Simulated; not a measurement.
# Trial structures of La2LuN3: starts and ends

These are results of DFT PBE, scalar-relativistic, plane waves, PAW, not measurements. All cells share a 420 eV cutoff and Γ-centred k meshes spaced at most about 0.3 Å⁻¹ (about 0.25 or finer for metals, 2π included). No spin polarisation in the final relaxations.

Each guess was relaxed in cell and atoms at zero pressure, within the symmetry of its start. These are static total energies at zero pressure. Coordination counts N atoms around La and Lu (those within 1.25 times the shortest such distance or 1.15 times the sum of covalent radii; a plus sign parts nearer from farther groups; the shortest distance is added where it is long for a bond).

```tsv
guess	made from	start group	V start (Å³/atom)	end group	V end (Å³/atom)	coordination at the end	gap on mesh (eV)	E over the lowest end (meV/atom)
1	Na3BrCl2 type	P-3m1	17.6	P-3m1	16.9	La 6, Lu 6	0.24	0
2	NaH2Pd3 type	Cmmm	16.5	?	?	?	?	?
3	LaAl3Pd2 type	P6/mmm	20.0	P6/mmm	20.0	La 6, Lu 12 from 3.6 Å	0	1242
4	random cell	P4mm	24.0	P4/mmm	21.0	La 2+2, Lu 2+4	0	655
5	random cell	P4/mmm	20.1	P4/mmm	21.4	La 5, Lu 2+4	0	74
```

Guess 2 as it starts:

```cif
data_structure
_symmetry_space_group_name_H-M 'P 1'
_symmetry_Int_Tables_number 1
_cell_length_a 5.8274
_cell_length_b 5.8274
_cell_length_c 3.1809
_cell_angle_alpha 90.000
_cell_angle_beta 90.000
_cell_angle_gamma 113.489
_cell_volume 99.07
loop_
_atom_site_label
_atom_site_type_symbol
_atom_site_fract_x
_atom_site_fract_y
_atom_site_fract_z
_atom_site_occupancy
La1 La 0.21563 0.78437 0.00000 1
La2 La 0.78437 0.21563 0.00000 1
Lu1 Lu 0.50000 0.50000 0.00000 1
N1 N 0.00000 0.00000 0.00000 1
N2 N 0.50000 0.00000 0.50000 1
N3 N 0.00000 0.50000 0.50000 1
```

Problem. Predict the end of this guess and its energy over the lowest end.

Solution. It ends in space group Cmmm (No. 65), with a = 4.499 Å, b = 15.846 Å, c = 3.564 Å, 21.2 Å³/atom and no gap. It lies 1.06 eV/atom over the lowest end, above guess 4 and below guess 3. Counting N atoms around La and Lu, this end has La 5, Lu 2 and the lowest (guess 1) has La 6, Lu 6.

Space group Cmmm (No. 65). a = 4.499 Å, b = 15.846 Å, c = 3.564 Å, α = 90.00°, β = 90.00°, γ = 90.00°
| atom | site | symmetry | x | y | z |
| --- | --- | --- | --- | --- | --- |
| La | 4i | m2m | 0.5000 | 0.3339 | 0.0000 |
| Lu | 2b | mmm | 0.5000 | 0.0000 | 0.0000 |
| N | 2a | mmm | 0.0000 | 0.0000 | 0.0000 |
| N | 4f | ..2/m | 0.7500 | 0.2500 | 0.5000 |

Formation energies are uncorrected and refer to the elements' standard structures at the same level (N₂ as a molecule).

Problem. Is the lowest end bound against the elements?

Solution. Yes: its formation energy is −1.363 eV/atom. It lies below the elements, which doesn't yet make it stable against other compounds or structures.

Kohn–Sham gaps at this level usually fall short of measured ones. The zero gap of P4/mmm at 21.4 Å³/atom may come from the functional, which often closes small gaps, or the cell may be a true semimetal. Cells relaxed within their symmetry can be saddle points. A lower structure may well exist outside this small set. Some candidate types were left out of the draw beforehand, so a known form may be missing.

Cost: 5 of the runs behind this (PBE cell relaxation; inputs of 6 atoms) took 2.6 to 16 min of wall time each (median 5.2 min), on one thread of Arm Neoverse N1. Launch command: `dft run input.yaml --threads 1 --pin off --max-ram 2560MiB --backend cpu --events-out ev --progress --plain --runs-dir out`. The hosts were shared, and the program was a development build.
